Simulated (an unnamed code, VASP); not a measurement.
# Cross-check of SiO2 (SiO2 (110), 2 units) between VASP and the unnamed code, part 2 of 2

One calculation is typed for both programs; each brings its own data sets. How far apart do they land? The cell is taken from a series of runs on this material, whose earlier steps may have relaxed, scaled, displaced or heated it; both programs get it as it stands.

VASP 6.6.1 and the unnamed code.

So far: The starting structure; VASP: single point, PBE, pair 1; the unnamed code: single point, PBE, pair 1; Comparison.

### Step 5. The unnamed code: single point, PBE, pair 2

Level of this step: the unnamed code beside VASP: Kohn-Sham DFT, plane waves, PBE (unnamed code).

A single point takes one fixed geometry, so differences don't come from the geometry; what else differs is listed under the comparison. This pair takes another cell of the material, with 18 atoms against 12 for the pair before.

The cell is taken from a series of runs on this material, whose earlier steps may have relaxed, scaled, displaced or heated it; both programs get it as it stands.

File input.yaml:

```yaml
crystal:
  lattice:
    - [2.67, 0.0, 0.0]
    - [0.0, 5.91141269, 0.0]
    - [0.0, 0.0, 26.2050408147]
  atoms:
    - { symbol: O, position: [0.0, 0.5, 0.3407017832] }
    - { symbol: Si, position: [0.0, 0.0, 0.390588765] }
    - { symbol: Si, position: [0.5, 0.5, 0.3794362984] }
    - { symbol: O, position: [0.5, 0.8153269276, 0.3806254159] }
    - { symbol: O, position: [0.5, 0.1846730724, 0.3806254159] }
    - { symbol: O, position: [0.0, 0.5, 0.4301742689] }
    - { symbol: O, position: [0.0, 0.0, 0.4558660648] }
    - { symbol: Si, position: [0.0, 0.5, 0.5] }
    - { symbol: Si, position: [0.5, 0.0, 0.5000000001] }
    - { symbol: O, position: [0.5, 0.3007395013, 0.5000000002] }
    - { symbol: O, position: [0.5, 0.6992604987, 0.5000000002] }
    - { symbol: O, position: [0.0, 0.0, 0.5441339355] }
    - { symbol: O, position: [0.0, 0.5, 0.5698257311] }
    - { symbol: Si, position: [0.0, 0.0, 0.6094112348] }
    - { symbol: Si, position: [0.5, 0.5, 0.6205637015] }
    - { symbol: O, position: [0.5, 0.8153269277, 0.6193745838] }
    - { symbol: O, position: [0.5, 0.1846730723, 0.6193745838] }
    - { symbol: O, position: [0.0, 0.5, 0.6592982167] }
kpoints:
  mp_grid: { grid: [10, 6, 1] }
hamiltonian:
  xc: pbe
scf:
  occupations: { method: fixed }
  convergence: { dr2_threshold: 1.0e-09 }
efield:
  axis: 3
  dipole_correction: true
  ramp_position: 0.97
  ramp_width: 0.06
output:
  eigenvalues: true
  write_potential: true
  write_density: true
  volumetric_format: npy
  elf: true
```

Command:

```bash
$ dft run input.yaml --threads 4 --pin off --max-ram 16384MiB --backend cpu --events-out ev --progress --plain --runs-dir out
```

Numbers of over 12 decimals in the logs are rounded to 6 here.

The log of the run:

```text
[...]
Crystal: 18 atoms, lattice volume = 413.607 Å³
Basis set: ecut = 420 eV, 8129 PW (Γ)
Bands: 66, of which v1, the nominal top of the filled ones, is band 48 counted from 1 (47 counted from 0)
Symmetry: 4 space group operations
k-points: 24 of 60
[...]
k-point 1: bands = [... 44 lower, -2.3638, -2.1140, -1.6153, -1.5240, 2.3704, 2.5852, 4.2823, 5.4061, ... 14 higher]
  k-point 2: bands = [... 44 lower, -2.3447, -2.2868, -1.8425, -1.7537, 2.6064, 2.7349, 4.6914, 5.3911, ... 14 higher]
  k-point 23: bands = [... 44 lower, -2.2306, -2.0564, -1.9010, -1.8326, 3.6777, 3.6855, 5.8007, 6.1687, ... 14 higher]
[key lines of the parts left out:]
SCF converged after 10 iterations
Free energy (F): -10638.686260 eV
Fermi energy:    -1.421497 eV
Dipole field:    D = 0.000000 V/Å  (p = 0.000000 e·Å, saw-weighted, corrected)
Work function:   Φ+ = 7.7386 eV   Φ− = 7.7386 eV
```

Elapsed: 22 s, on 4 threads of Arm Neoverse V2, shared host; peak memory 1.2 GiB.

### Step 6. VASP: single point, PBE, pair 2

The same cell, functional and mesh now go to VASP, with its own data sets.

File INCAR:

```
SYSTEM = SiO2
PREC = Accurate
ENCUT = 520
EDIFF = 1E-06
NELM = 120
ISMEAR = 0
SIGMA = 0.01
LREAL = .FALSE.
ALGO = Normal
GGA = PE
NBANDS = 66
LORBIT = 11
LWAVE = .FALSE.
LCHARG = .FALSE.
ISIF = 2
LDIPOL = .TRUE.
IDIPOL = 3
DIPOL = 0.5 0.5 0.5
LVHAR = .TRUE.
LASPH = .TRUE.
GGA_COMPAT = .FALSE.
EFERMI = MIDGAP
NELMDL = -8
KPAR = 4
```

File POSCAR:

```
SiO2
1.0
    2.6700000000      0.0000000000      0.0000000000
    0.0000000000      5.9114126900      0.0000000000
    0.0000000000      0.0000000000     26.2050408147
O Si
12 6
Direct
    0.0000000000      0.5000000000      0.3407017832
    0.5000000000      0.8153269276      0.3806254160
    0.5000000000      0.1846730724      0.3806254160
    0.0000000000      0.5000000000      0.4301742688
    0.0000000000      0.0000000000      0.4558660646
    0.5000000000      0.3007395013      0.4999999999
    0.5000000000      0.6992604987      0.4999999999
    0.0000000000      0.0000000000      0.5441339352
    0.0000000000      0.5000000000      0.5698257310
    0.5000000000      0.8153269276      0.6193745838
    0.5000000000      0.1846730724      0.6193745838
    0.0000000000      0.5000000000      0.6592982166
    0.0000000000      0.0000000000      0.3905887650
    0.5000000000      0.5000000000      0.3794362984
    0.0000000000      0.5000000000      0.4999999999
    0.5000000000      0.0000000000      0.4999999999
    0.0000000000      0.0000000000      0.6094112348
    0.5000000000      0.5000000000      0.6205637015
```

File KPOINTS:

```
Automatic mesh
0
Gamma
10 6 1
0 0 0
```

PAW data sets: O and Si (PBE family, release 64).

Command:

```bash
$ mpirun -np 4 vasp_std
```

The log of the run:

```text
[banner, memory and clock lines left out]
running    4 mpi-ranks, on    1 nodes
[...]
|                                                                             |
|               ----> ADVICE to this user running VASP <----                  |
|                                                                             |
|     You have a (more or less) 'large supercell' and for larger cells it     |
|     might be more efficient to use real-space projection operators.         |
|     Therefore, try LREAL= Auto in the INCAR file.                           |
|     Mind: For very accurate calculation, you might also keep the            |
|     reciprocal projection scheme (i.e. LREAL=.FALSE.).                      |
|                                                                             |

 LDA part: xc-table for (Slater+PW92), standard interpolation
 POSCAR, INCAR and KPOINTS ok, starting setup
[...]
entering main loop
       N       E                     dE             d eps       ncg     rms          rms(c)
DAV:   1     0.881284438725E+03    0.88128E+03   -0.45003E+04  3240   0.125E+03
DAV:   2    -0.425414138335E+02   -0.92383E+03   -0.87732E+03  4368   0.320E+02
DAV:   3    -0.150017034379E+03   -0.10748E+03   -0.10675E+03  3920   0.115E+02
DAV:   4    -0.152376533817E+03   -0.23595E+01   -0.23523E+01  3920   0.193E+01
[...]
DAV:  26    -0.136531276847E+03   -0.31415E-05   -0.22328E-07  2422   0.137E-03    0.460E-04
DAV:  27    -0.136531278303E+03   -0.14556E-05   -0.69011E-08  2540   0.117E-03    0.341E-04
DAV:  28    -0.136531279260E+03   -0.95777E-06   -0.19866E-08  2524   0.479E-04
   1 F= -.13653128E+03 E0= -.13653128E+03  d E =0.000000E+00
```

Parts of OUTCAR (step 6):

```text
  Total       -1.8666161     11.6787741      0.0361000      0.0000000      0.0000000      0.0000000
  in kB       -7.2306645     45.2397775      0.1398396      0.0000000      0.0000000      0.0000000
  external PRESSURE =      12.7163175 kB  Pullay stress =       0.0000000 kB

 POSITION                                       TOTAL-FORCE (eV/Angst)
 -----------------------------------------------------------------------------------
      0.00000      2.95571      8.92810         0.000000      0.000000     -0.043124
      1.33500      4.81973      9.97430        -0.000000     -0.025449      0.005513
      1.33500      1.09168      9.97430         0.000000      0.025449      0.005513
      0.00000      2.95571     11.27273         0.000000      0.000000      0.005172
      0.00000      0.00000     11.94599         0.000000      0.000000     -0.000929
      1.33500      1.77780     13.10252         0.000000     -0.002927      0.000000
      1.33500      4.13362     13.10252        -0.000000      0.002927      0.000000
      0.00000      0.00000     14.25905         0.000000     -0.000000      0.000929
      0.00000      2.95571     14.93231         0.000000      0.000000     -0.005172
      1.33500      4.81973     16.23074         0.000000     -0.025449     -0.005513
      1.33500      1.09168     16.23074         0.000000      0.025449     -0.005513
      0.00000      2.95571     17.27694        -0.000000      0.000000      0.043124
      0.00000      0.00000     10.23539         0.000000      0.000000     -0.012828
      1.33500      2.95571      9.94314         0.000000      0.000000      0.000469
[...]
-----------------------------------------------------------------------------------
    total drift:                                0.000000      0.000000      0.000063

  FREE ENERGIE OF THE ION-ELECTRON SYSTEM (eV)
  ---------------------------------------------------
  free  energy   TOTEN  =      -136.5312792604 eV

  energy  without entropy=     -136.5312792604  energy(sigma->0) =     -136.53127926

[... 3 further parts left out ...]
[key lines of the parts left out:]
E-fermi :  -0.4001
```

### Step 7. Side by side

Both answers:

| quantity | unnamed code | VASP | difference |
| --- | --- | --- | --- |
| gap on the k mesh (eV) | 3.662 | 3.636 | +0.026 |

A gap on the mesh is an upper bound, since the band edges may lie between its points. Where the cell holds vacuum, a pressure given here is an average over it and none of the material.

### Step 8. VASP: single point, PBE, pair 3

With cell and atoms fixed, the geometry can't cause a difference; cores, projectors, grids and the points listed under the comparison can. This pair takes another cell of the material, with 24 atoms against 18 for the pair before.

INCAR, as its differences from that of step 6:

```diff
@@ -10,3 +10,3 @@
 GGA = PE
-NBANDS = 66
+NBANDS = 88
 LORBIT = 11
```

File POSCAR:

```
SiO2
1.0
    2.6700000000      0.0000000000      0.0000000000
    0.0000000000      5.9114126900      0.0000000000
    0.0000000000      0.0000000000     29.1607471601
O Si
16 8
Direct
    0.0000000000      0.5000000000      0.3029943545
    0.5000000000      0.8148517565      0.3411138362
    0.5000000000      0.1851482435      0.3411138362
    0.0000000000      0.5000000000      0.3833599258
    0.0000000000      0.0000000000      0.4096736747
    0.5000000000      0.3049034156      0.4475532175
    0.5000000000      0.6950965844      0.4475532175
    0.0000000000      0.0000000000      0.4894628858
    0.0000000000      0.5000000000      0.5105371145
    0.5000000000      0.8049034156      0.5524467827
    0.5000000000      0.1950965844      0.5524467827
    0.0000000000      0.5000000000      0.5903263256
    0.0000000000      0.0000000000      0.6166400744
    0.5000000000      0.3148517565      0.6588861640
    0.5000000000      0.6851482435      0.6588861640
    0.0000000000      0.0000000000      0.6970056458
    0.0000000000      0.0000000000      0.3513686799
    0.5000000000      0.5000000000      0.3375349797
    0.0000000000      0.5000000000      0.4436064785
    0.5000000000      0.0000000000      0.4513896118
    0.0000000000      0.0000000000      0.5563935217
    0.5000000000      0.5000000000      0.5486103884
    0.0000000000      0.5000000000      0.6486313203
    0.5000000000      0.0000000000      0.6624650205
```

KPOINTS is that of step 6.

Command:

```bash
$ mpirun -np 4 vasp_std
```

The log of the run:

```text
[banner, memory and clock lines left out]
running    4 mpi-ranks, on    1 nodes
[...]
[... a notice as in an earlier step ...]

 LDA part: xc-table for (Slater+PW92), standard interpolation
 POSCAR, INCAR and KPOINTS ok, starting setup
[...]
entering main loop
       N       E                     dE             d eps       ncg     rms          rms(c)
DAV:   1     0.108973727819E+04    0.10897E+04   -0.62536E+04  4344   0.128E+03
DAV:   2    -0.810319962053E+02   -0.11708E+04   -0.11192E+04  5664   0.327E+02
DAV:   3    -0.200842848278E+03   -0.11981E+03   -0.11898E+03  5232   0.108E+02
DAV:   4    -0.203372453006E+03   -0.25296E+01   -0.25225E+01  5224   0.176E+01
[...]
DAV:  25    -0.183123944427E+03   -0.29890E-05   -0.94131E-08  3408   0.824E-04    0.217E-04
DAV:  26    -0.183123947110E+03   -0.26832E-05   -0.17876E-07  3304   0.931E-04    0.301E-04
DAV:  27    -0.183123947918E+03   -0.80771E-06   -0.26915E-08  3440   0.567E-04
   1 F= -.18312395E+03 E0= -.18312395E+03  d E =0.000000E+00
```

From OUTCAR (step 8):

```text
  Total       -0.9458086     12.4786962      0.0422328      0.0000000      0.0000000      0.0000000
  in kB       -3.2924004     43.4388786      0.1470142      0.0000000      0.0000000      0.0000000
  external PRESSURE =      13.4311641 kB  Pullay stress =       0.0000000 kB

 POSITION                                       TOTAL-FORCE (eV/Angst)
 -----------------------------------------------------------------------------------
      0.00000      2.95571      8.83554         0.000000      0.000000     -0.043259
      1.33500      4.81693      9.94713         0.000000     -0.021452      0.005017
      1.33500      1.09449      9.94713         0.000000      0.021452      0.005017
      0.00000      2.95571     11.17906         0.000000      0.000000     -0.008099
      0.00000      0.00000     11.94639         0.000000      0.000000      0.015963
      1.33500      1.80241     13.05099         0.000000     -0.012132     -0.000310
      1.33500      4.10900     13.05099         0.000000      0.012132     -0.000310
      0.00000      0.00000     14.27310         0.000000      0.000000      0.036655
      0.00000      2.95571     14.88764         0.000000      0.000000     -0.036655
      1.33500      4.75812     16.10976         0.000000     -0.012132      0.000310
      1.33500      1.15330     16.10976         0.000000      0.012132      0.000310
      0.00000      2.95571     17.21436         0.000000      0.000000     -0.015963
      0.00000      0.00000     17.98169         0.000000      0.000000      0.008099
      1.33500      1.86122     19.21361         0.000000     -0.021452     -0.005017
[...]
-----------------------------------------------------------------------------------
    total drift:                               -0.000000      0.000000     -0.000015

  FREE ENERGIE OF THE ION-ELECTRON SYSTEM (eV)
  ---------------------------------------------------
  free  energy   TOTEN  =      -183.1239479175 eV

  energy  without entropy=     -183.1239479175  energy(sigma->0) =     -183.12394792

[... 3 further parts left out ...]
[key lines of the parts left out:]
E-fermi :   0.6874
```

### Step 9. The unnamed code: single point, PBE, pair 3

The same cell, functional and mesh now go to the unnamed code, which takes its cutoff from its data sets.

The cell is taken from a series of runs on this material, whose earlier steps may have relaxed, scaled, displaced or heated it; both programs get it as it stands.

File input.yaml:

```yaml
crystal:
  lattice:
    - [2.67, 0.0, 0.0]
    - [0.0, 5.91141269, 0.0]
    - [0.0, 0.0, 29.1607471601]
  atoms:
    - { symbol: O, position: [0.0, 0.5, 0.3029943542] }
    - { symbol: Si, position: [0.0, 0.0, 0.3513686799] }
    - { symbol: Si, position: [0.5, 0.5, 0.3375349795] }
    - { symbol: O, position: [0.5, 0.8148517565, 0.3411138362] }
    - { symbol: O, position: [0.5, 0.1851482435, 0.3411138362] }
    - { symbol: O, position: [0.0, 0.5, 0.3833599256] }
    - { symbol: O, position: [0.0, 0.0, 0.4096736747] }
    - { symbol: Si, position: [0.0, 0.5, 0.4436064783] }
    - { symbol: Si, position: [0.5, 0.0, 0.4513896117] }
    - { symbol: O, position: [0.5, 0.3049034156, 0.4475532173] }
    - { symbol: O, position: [0.5, 0.6950965844, 0.4475532173] }
    - { symbol: O, position: [0.0, 0.0, 0.4894628857] }
    - { symbol: O, position: [0.0, 0.5, 0.5105371144] }
    - { symbol: Si, position: [0.0, 0.0, 0.5563935215] }
    - { symbol: Si, position: [0.5, 0.5, 0.5486103884] }
    - { symbol: O, position: [0.5, 0.8049034155, 0.5524467825] }
    - { symbol: O, position: [0.5, 0.1950965845, 0.5524467825] }
    - { symbol: O, position: [0.0, 0.5, 0.5903263256] }
    - { symbol: O, position: [0.0, 0.0, 0.6166400743] }
    - { symbol: Si, position: [0.0, 0.5, 0.6486313203] }
    - { symbol: Si, position: [0.5, 0.0, 0.6624650203] }
    - { symbol: O, position: [0.5, 0.3148517565, 0.6588861641] }
    - { symbol: O, position: [0.5, 0.6851482435, 0.6588861641] }
    - { symbol: O, position: [0.0, 0.0, 0.6970056455] }
kpoints:
  mp_grid: { grid: [10, 6, 1] }
hamiltonian:
  xc: pbe
scf:
  occupations: { method: fixed }
  convergence: { dr2_threshold: 1.0e-09 }
efield:
  axis: 3
  dipole_correction: true
  ramp_position: 0.97
  ramp_width: 0.06
output:
  eigenvalues: true
  write_potential: true
  write_density: true
  volumetric_format: npy
```

Command:

```bash
$ dft run input.yaml --threads 4 --pin off --max-ram 16384MiB --backend cpu --events-out ev --progress --plain --runs-dir out
```

The log of the run:

```text
[...]
Crystal: 24 atoms, lattice volume = 460.258 Å³
Basis set: ecut = 420 eV, 9051 PW (Γ)
Bands: 88, of which v1, the nominal top of the filled ones, is band 64 counted from 1 (63 counted from 0)
Symmetry: 4 space group operations
k-points: 24 of 60
[...]
k-point 1: bands = [... 60 lower, -1.2943, -0.9541, -0.5491, -0.4973, 3.8296, 3.9206, 5.3902, 6.1225, ... 20 higher]
  k-point 2: bands = [... 60 lower, -1.3835, -1.1789, -0.7770, -0.7353, 4.0660, 4.1006, 5.7699, 6.3301, ... 20 higher]
  k-point 23: bands = [... 60 lower, -1.1120, -1.1120, -0.8258, -0.8258, 5.1899, 5.1899, 7.1536, 7.1536, ... 20 higher]
[key lines of the parts left out:]
SCF converged after 10 iterations
Free energy (F): -14185.986242 eV
Fermi energy:    -0.393483 eV
Dipole field:    D = 0.000000 V/Å  (p = 0.000000 e·Å, saw-weighted, corrected)
Work function:   Φ+ = 7.9968 eV   Φ− = 7.9968 eV
```

Elapsed: 38 s, on 4 threads of Arm Neoverse V2, shared host; peak memory 1.7 GiB.

### Step 10. Side by side

Both answers:

| quantity | unnamed code | VASP | difference |
| --- | --- | --- | --- |
| gap on the k mesh (eV) | 4.094 | 4.068 | +0.025 |

A gap on the mesh is an upper bound, since the band edges may lie between its points. Where the cell holds vacuum, a pressure given here is an average over it and none of the material.

### Step 11. Summary of results

- difference in gap on the k mesh (single point, PBE, pair 1): 0.025 eV
- difference in gap on the k mesh (single point, PBE, pair 2): 0.026 eV
- difference in gap on the k mesh (single point, PBE, pair 3): 0.025 eV

What this shows: The difference in gap on the k mesh is 0.026 eV (single point, PBE, pair 2), within the 0.08 eV picked in this series as the mark of a large difference. 2 further pairs of this series are not shown here. How closely two codes agree says nothing of how well the functional describes the real material.

[Lines on the potential files, build, host, timing and source positions are cut from VASP's logs without a mark.]

[Logs are printed without paths, hosts, clocks, repeated set-up lines and the standing remarks that a program may print on its own settings, such as how far it seeks lower states.]

[Hosts, paths, dates, database ids (printed as entryN), source tags and the programs' standing remarks are cut or masked in the printed files.]

[VASP runs that did not converge can be left out without a line of their own.]
